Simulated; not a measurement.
Level of theory: DFT PBE, scalar-relativistic, plane waves, PAW. All cells share a 420 eV cutoff and Γ-centred k meshes spaced about 0.3 Å⁻¹ or finer (0.25 for metals, 2π included). No spin polarisation.

Temperature and zero-point effects are left out.

Two forms of Hg3GeO were relaxed alike.

A.

```
Ge Hg O
1.0
    -1.90513    2.82260    5.57989
     1.90513   -2.82260    5.57989
     1.90513    2.82260   -5.57989
Ge Hg O
1 3 1
Cartesian
  0.0000 0.0000 5.5799
  1.9051 0.0000 0.0000
  0.0000 0.0000 2.6045
  0.0000 0.0000 8.5553
  0.0000 2.8226 0.0000
```

B.

```
Ge Hg O
1.0
     3.14129    0.00000    0.00000
     0.00000    3.14129    0.00000
     0.00000    0.00000   11.00594
Ge Hg O
1 3 1
Direct
  0.00000 0.00000 0.50000
  0.00000 0.00000 0.76176
  0.00000 0.00000 0.23824
  0.50000 0.50000 0.00000
  0.50000 0.50000 0.50000
```

Question: Which form is favoured at zero pressure, and by what margin per atom?

Answer: B is lower, by 57 meV/atom. A has space group Immm (No. 71), 24.0 Å³/atom and no gap on its mesh; B has space group P4/mmm (No. 123), 21.7 Å³/atom and no gap. Counting Ge or Hg atoms around O (for each partner element, those within 1.25 times its shortest distance or 1.15 times the sum of covalent radii, where it is the nearest in units of that sum or under 1.3; the shortest distance is added where it is long for a bond), A has O 2 and B has O 4 from 2.2 Å. Both come from trial cells of a structure search.

Weakly bound directions are ill-defined at this level, which has no dispersion term (P4/mmm), and this can change margins and order among such cells. Spin–orbit coupling, which can matter for Hg, is left out. B has imaginary phonons (to 314i cm⁻¹), so it is a saddle point at this level. Other cells relaxed within their symmetry can be saddle points.

Wall time of the runs, where recorded: PBE cell relaxation (2 runs, 5 to 10 atoms), 2.1 to 7.2 min each on one thread; PBE phonon run, 9 min on 3 threads. They ran on Intel Xeon at 2.7 GHz. Launch command of the longest: `dft run input.yaml --threads 3 --pin off --max-ram 7680MiB --backend cpu --events-out ev --progress --plain --runs-dir out`. The times give a sense of scale, and aren't a controlled comparison. The hosts were shared, and the program was a development build.
